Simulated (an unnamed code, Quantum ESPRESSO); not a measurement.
# 1T-MgI2, 1 layer: response to a perpendicular field, part 2 of 5

How does 1T-MgI2, 1 layer respond to a gate-like field without added charge?

Quantum ESPRESSO 7.5; plane-wave DFT, LDA, GBRV ultrasoft pseudopotentials; geometry and cross-check by the unnamed code with PAW datasets.

So far: The structure; Geometry from the unnamed code.

### 3. SCF with pw.x: no field

The zero-field run is the reference. tefield and dipfield are on already, so that all runs share k-points and boundary.

Level of this step: plane-wave DFT, LDA, GBRV ultrasoft pseudopotentials (Quantum ESPRESSO 7.5).

f0.in reads:

```
&control
  prefix = 'f0'
  outdir = './out'
  pseudo_dir = './pseudo'
  calculation = 'scf'
  tprnfor = .true.
  tefield = .true.
  dipfield = .true.
/
&system
  ibrav = 0
  nat = 3
  ntyp = 2
  ecutwfc = 40
  ecutrho = 200
  occupations = 'smearing'
  smearing = 'fd'
  degauss = 0.004
  edir = 3
  emaxpos = 0.97
  eopreg = 0.04
  eamp = 0.0
/
&electrons
  conv_thr = 1e-09
  mixing_beta = 0.4
  electron_maxstep = 120
  mixing_mode = 'plain'
/
ATOMIC_SPECIES
  I   126.9045  i_lda_v1.uspp.F.UPF
  Mg  24.3050  mg_lda_v1.4.uspp.F.UPF
CELL_PARAMETERS angstrom
  4.20328043370624 0.00000000000000 0.00000000000000
  -2.10164021685312 3.64014763481968 -0.00000000000000
  0.00000000000000 -0.00000000000000 19.59210358590000
ATOMIC_POSITIONS crystal
  I   0.666666666667 0.333333333333 0.414564749467
  Mg  0.000000000000 -0.000000000000 0.500000246850
  I   0.333333333333 0.666666666667 0.585435003683
K_POINTS automatic
  6 6 1 0 0 0
```

Command:

```sh
$ OMP_NUM_THREADS=1 mpirun -n 4 pw.x -nk 2 -in f0.in > f0.out
```

The program printed:

```text
Program PWSCF v.7.5 starts
[citation notice left out]

     Parallel version (MPI & OpenMP), running on       4 processor cores
     Number of MPI processes:                 4
     Threads/MPI process:                     1

     MPI processes distributed on     1 nodes
[...]
Current dimensions of program PWSCF are:
     Max number of different atomic species (ntypx) = 10
     Max number of k-points (npk) =  40000
     Max angular momentum in pseudopotentials (lmaxx) =  4
     Presently no symmetry can be used with electric field

     K-points division:     npool     =       2
     R & G space division:  proc/nbgrp/npool/nimage =       2
     Subspace diagonalization in iterative solution of the eigenvalue problem:
     a serial algorithm will be used

     Parallelization info
     --------------------
     sticks:   dense  smooth     PW     G-vecs:    dense   smooth      PW
     Min         429     342    105                48236    34498    6097
     Max         430     343    106                48237    34507    6112
     Sum         859     685    211                96473    69005   12209

     Using Slab Decomposition

     bravais-lattice index     =            0
     lattice parameter (alat)  =       7.9430  a.u.
     unit-cell volume          =    2022.9495 (a.u.)^3
     number of atoms/cell      =            3
     number of atomic types    =            2
     number of electrons       =        24.00
     number of Kohn-Sham states=           16
     kinetic-energy cutoff     =      40.0000  Ry
     charge density cutoff     =     200.0000  Ry
     scf convergence threshold =      1.0E-09
     mixing beta               =       0.4000
     number of iterations used =            8  plain     mixing
     Exchange-correlation=  SLA  PZ   NOGX NOGC
                           (   1   1   0   0   0   0   0)

     celldm(1)=   7.943049  celldm(2)=   0.000000  celldm(3)=   0.000000
     celldm(4)=   0.000000  celldm(5)=   0.000000  celldm(6)=   0.000000

     crystal axes: (cart. coord. in units of alat)
               a(1) = (   1.000000   0.000000   0.000000 )
               a(2) = (  -0.500000   0.866025  -0.000000 )
               a(3) = (   0.000000  -0.000000   4.661146 )

     reciprocal axes: (cart. coord. in units 2 pi/alat)
               b(1) = (  1.000000  0.577350  0.000000 )
               b(2) = ( -0.000000  1.154701  0.000000 )
               b(3) = ( -0.000000  0.000000  0.214540 )

     PseudoPot. # 1 for I  read from file:
     ./pseudo/i_lda_v1.uspp.F.UPF
     Pseudo is Ultrasoft + core correction, Zval =  7.0
     Generated by new atomic code, or converted to UPF format
     Using radial grid of  893 points,  6 beta functions with:
                l(1) =   0
                l(2) =   0
                l(3) =   1
                l(4) =   1
                l(5) =   2
                l(6) =   2
     Q(r) pseudized with  8 coefficients,  rinner =    1.500   1.500   1.500
                                                       1.500   1.500

     PseudoPot. # 2 for Mg read from file:
     ./pseudo/mg_lda_v1.4.uspp.F.UPF
     Pseudo is Ultrasoft, Zval = 10.0
     Generated by new atomic code, or converted to UPF format
     Using radial grid of  821 points,  7 beta functions with:
                l(1) =   0
                l(2) =   0
                l(3) =   0
                l(4) =   1
                l(5) =   1
                l(6) =   2
                l(7) =   2
     Q(r) pseudized with  8 coefficients,  rinner =    1.200   1.200   1.200
                                                       1.200   1.200

     atomic species   valence    mass     pseudopotential
     I                 7.00   126.90450     I ( 1.00)
     Mg               10.00    24.30500     Mg( 1.00)

     No symmetry found

   Cartesian axes

     site n.     atom                  positions (alat units)
         1        I      tau(   1) = (   0.5000000   0.2886751   1.9323468  )
         2        Mg     tau(   2) = (   0.0000000   0.0000000   2.3305741  )
         3        I      tau(   3) = (  -0.0000000   0.5773503   2.7287980  )

     number of k points=    20  Fermi-Dirac smearing, width (Ry)=  0.0040
                       cart. coord. in units 2pi/alat
        k(    1) = (   0.0000000   0.0000000   0.0000000), wk =   0.0555556
        k(    2) = (   0.0000000   0.1924501   0.0000000), wk =   0.1111111
        k(    3) = (   0.0000000   0.3849002   0.0000000), wk =   0.1111111
        k(    4) = (   0.0000000  -0.5773503   0.0000000), wk =   0.0555556
        k(    5) = (   0.1666667   0.0962250   0.0000000), wk =   0.1111111
        k(    6) = (   0.1666667   0.2886751   0.0000000), wk =   0.1111111
        k(    7) = (   0.1666667   0.4811252   0.0000000), wk =   0.1111111
        k(    8) = (   0.1666667  -0.4811252   0.0000000), wk =   0.1111111
        k(    9) = (   0.1666667  -0.2886751   0.0000000), wk =   0.1111111
        k(   10) = (   0.1666667  -0.0962250   0.0000000), wk =   0.1111111
[...]
k(   20) = (  -0.5000000  -0.8660254   0.0000000), wk =   0.0555556

     Dense  grid:    96473 G-vectors     FFT dimensions: (  36,  36, 180)

     Smooth grid:    69005 G-vectors     FFT dimensions: (  32,  32, 150)

     Check: negative core charge=   -0.000002

     Initial potential from superposition of free atoms

     starting charge      23.6996, renormalised to      24.0000

     negative rho (up, down):  4.992E-04 0.000E+00

     Adding external electric field

     Computed dipole along edir(3) :
        Dipole                0.0000 Ry au,          0.0000 Debye
        Dipole field          0.0000 Ry au,

        Potential amp.       -0.0000 Ry
        Total length         35.5428 bohr

     Starting wfcs are   13 randomized atomic wfcs +    3 random wfcs

     Self-consistent Calculation

     iteration #  1     ecut=    40.00 Ry     beta= 0.40
     Davidson diagonalization with overlap
     ethr =  1.00E-02,  avg # of iterations =  6.3

     Threshold (ethr) on eigenvalues was too large:
     Diagonalizing with lowered threshold

     Davidson diagonalization with overlap
     ethr =  3.03E-04,  avg # of iterations =  2.8

     negative rho (up, down):  3.192E-04 0.000E+00

     Adding external electric field

     Computed dipole along edir(3) :
        Dipole                0.0000 Ry au,          0.0001 Debye
        Dipole field          0.0000 Ry au,

        Potential amp.       -0.0000 Ry
        Total length         35.5428 bohr

     total energy              =    -254.67153726 Ry
     estimated scf accuracy    <       0.07275601 Ry

     iteration #  2     ecut=    40.00 Ry     beta= 0.40
[...]
negative rho (up, down):  2.168E-04 0.000E+00

[...]
Dipole                0.0000 Ry au,          0.0001 Debye
[...]
total energy              =    -254.67184026 Ry
     estimated scf accuracy    <       0.01161725 Ry

     iteration #  3     ecut=    40.00 Ry     beta= 0.40
[...]
negative rho (up, down):  1.590E-04 0.000E+00

[...]
Dipole               -0.0000 Ry au,         -0.0000 Debye
[...]
total energy              =    -254.67295691 Ry
     estimated scf accuracy    <       0.00113170 Ry

     iteration #  4     ecut=    40.00 Ry     beta= 0.40
[...]
negative rho (up, down):  1.279E-04 0.000E+00

[...]
Dipole                0.0000 Ry au,          0.0001 Debye
[...]
total energy              =    -254.67296573 Ry
     estimated scf accuracy    <       0.00022637 Ry

     iteration #  5     ecut=    40.00 Ry     beta= 0.40
[...]
negative rho (up, down):  1.115E-04 0.000E+00

[...]
Dipole               -0.0001 Ry au,         -0.0001 Debye
[...]
total energy              =    -254.67298532 Ry
     estimated scf accuracy    <       0.00000518 Ry

     iteration #  6     ecut=    40.00 Ry     beta= 0.40
[...]
negative rho (up, down):  1.026E-04 0.000E+00

[...]
Dipole                0.0001 Ry au,          0.0003 Debye
[...]
total energy              =    -254.67298812 Ry
     estimated scf accuracy    <       0.00000050 Ry

     iteration #  7     ecut=    40.00 Ry     beta= 0.40
[...]
negative rho (up, down):  9.765E-05 0.000E+00

[...]
Dipole               -0.0001 Ry au,         -0.0002 Debye
[...]
total energy              =    -254.67298827 Ry
     estimated scf accuracy    <       0.00000008 Ry

     iteration #  8     ecut=    40.00 Ry     beta= 0.40
[...]
negative rho (up, down):  9.485E-05 0.000E+00

[...]
Dipole                0.0000 Ry au,          0.0000 Debye
[...]
total energy              =    -254.67298827 Ry
     estimated scf accuracy    <       0.00000002 Ry

     iteration #  9     ecut=    40.00 Ry     beta= 0.40
[...]
negative rho (up, down):  9.326E-05 0.000E+00

[...]
Dipole                0.0000 Ry au,          0.0000 Debye
[...]
total energy              =    -254.67298828 Ry
     estimated scf accuracy    <          2.7E-09 Ry

     iteration # 10     ecut=    40.00 Ry     beta= 0.40
[...]
negative rho (up, down):  9.098E-05 0.000E+00

[...]
Dipole                0.0000 Ry au,          0.0000 Debye
[...]
End of self-consistent calculation

          k = 0.0000 0.0000 0.0000 (  8505 PWs)   bands (ev):

   -77.8451 -45.2701 -45.2701 -45.2698 -15.2528 -14.7534  -6.3190  -4.0064
    -3.6889  -3.6889  -3.4212  -3.4212   0.3629   1.2996   2.6461   2.7866

          k = 0.0000 0.1925 0.0000 (  8600 PWs)   bands (ev):

   -77.8451 -45.2703 -45.2701 -45.2698 -15.1283 -14.6811  -6.2229  -4.6969
    -4.1695  -3.9726  -3.8722  -3.4946   1.0385   1.9330   2.6531   2.8287

          k = 0.0000 0.3849 0.0000 (  8628 PWs)   bands (ev):

   -77.8451 -45.2707 -45.2702 -45.2697 -14.8385 -14.5450  -6.4133  -5.8098
    -4.8309  -4.3809  -3.9181  -3.7194   0.5056   1.9710   2.5813   3.5048

          k = 0.0000-0.5774 0.0000 (  8678 PWs)   bands (ev):

   -77.8451 -45.2709 -45.2703 -45.2697 -14.6453 -14.5060  -6.8192  -6.1766
    -4.6991  -4.5495  -4.0531  -3.8353   0.0809   1.9301   2.2696   3.1696

          k = 0.1667 0.0962 0.0000 (  8600 PWs)   bands (ev):

   -77.8451 -45.2703 -45.2701 -45.2698 -15.1283 -14.6811  -6.2229  -4.6969
    -4.1695  -3.9726  -3.8722  -3.4946   1.0385   1.9330   2.6532   2.8287

          k = 0.1667 0.2887 0.0000 (  8658 PWs)   bands (ev):

   -77.8451 -45.2705 -45.2702 -45.2697 -14.9195 -14.5755  -6.2294  -5.4054
    -5.0049  -4.1713  -4.0870  -3.7767   1.1824   2.5726   2.6629   3.1696

[...]
the Fermi energy is    -1.5461 ev

!    total energy              =    -254.67298828 Ry
     estimated scf accuracy    <          1.9E-10 Ry
     smearing contrib. (-TS)   =      -0.00000000 Ry
     internal energy E=F+TS    =    -254.67298828 Ry

     The total energy is F=E-TS. E is the sum of the following terms:
     one-electron contribution =    -575.02955258 Ry
     hartree contribution      =     285.61641209 Ry
     xc contribution           =    -111.32841612 Ry
     ewald contribution        =     146.06856833 Ry
     electric field correction =       0.00000000 Ry

     convergence has been achieved in  10 iterations

     negative rho (up, down):  9.098E-05 0.000E+00

     Forces acting on atoms (cartesian axes, Ry/au):

     atom    1 type  1   force =    -0.00000000    0.00000009    0.01186053
     atom    2 type  2   force =    -0.00000000   -0.00000020   -0.00000141
     atom    3 type  1   force =     0.00000001    0.00000010   -0.01185912

     Total force =     0.016772     Total SCF correction =     0.000023

[...]
=------------------------------------------------------------------------------=
   JOB DONE.
=------------------------------------------------------------------------------=
```

Numbers from this step:

| Property | Result |
| --- | --- |
| free energy | -3465.0025 eV |
| Fermi energy | -1.546 eV |
| dipole along the normal | 0 e·Å |
| valence top, on the run's zero | -3.421 eV |
| conduction bottom, on the run's zero | 0.08087 eV |
| gap by band count | 3.502 eV |

The run needed 10 iterations to bring the estimated error under 1e-09 Ry; the largest force on any atom, held or free, is 0.30 eV/Å.

### 4. Potential by pp.x

plot_num = 11 writes the bare and Hartree potential. It leaves out exchange and correlation, which fade slowly, so it flattens close to the surface.

f0.pot.in reads:

```
&inputpp
  prefix = 'f0'
  outdir = './out'
  filplot = 'f0.pot.dat'
  plot_num = 11
/
```

Command:

```sh
$ OMP_NUM_THREADS=1 mpirun -n 4 pp.x -in f0.pot.in > f0.pot.out
```

Numbers from this step:

| Quantity | Value |
| --- | --- |
| slope of the potential above | 4.07e-5 eV/Å |
| upper vacuum line continued to the top atoms, over the valence top | 6.683 eV |
| slope of the potential below | -2.80e-5 eV/Å |
| lower vacuum line continued to the bottom atoms, over the valence top | 6.683 eV |
| vacuum level at the upper face over the valence top of the mesh | 6.683 eV |
| vacuum level at the lower face over the valence top of the mesh | 6.683 eV |

The vacuum is flat to 0.1 meV/Å, so its level is well defined. Inside the slab the curve depends on the local part of the pseudopotentials; only the vacuum level has a meaning of its own.

[end of part 2 of 5]

[Logs are printed without paths, hosts, clocks, repeated set-up lines and the standing remarks that a program may print on its own settings, such as how far it seeks lower states.]

[Hosts, paths, dates, database ids (printed as entryN), source tags and the programs' standing remarks are cut or masked in the printed files.]

[Maps of the electrostatic potential energy from the unnamed code leave out the sawtooth potential of an applied field or a dipole correction, so their vacuum need not be flat; planar profiles and work functions include it.]
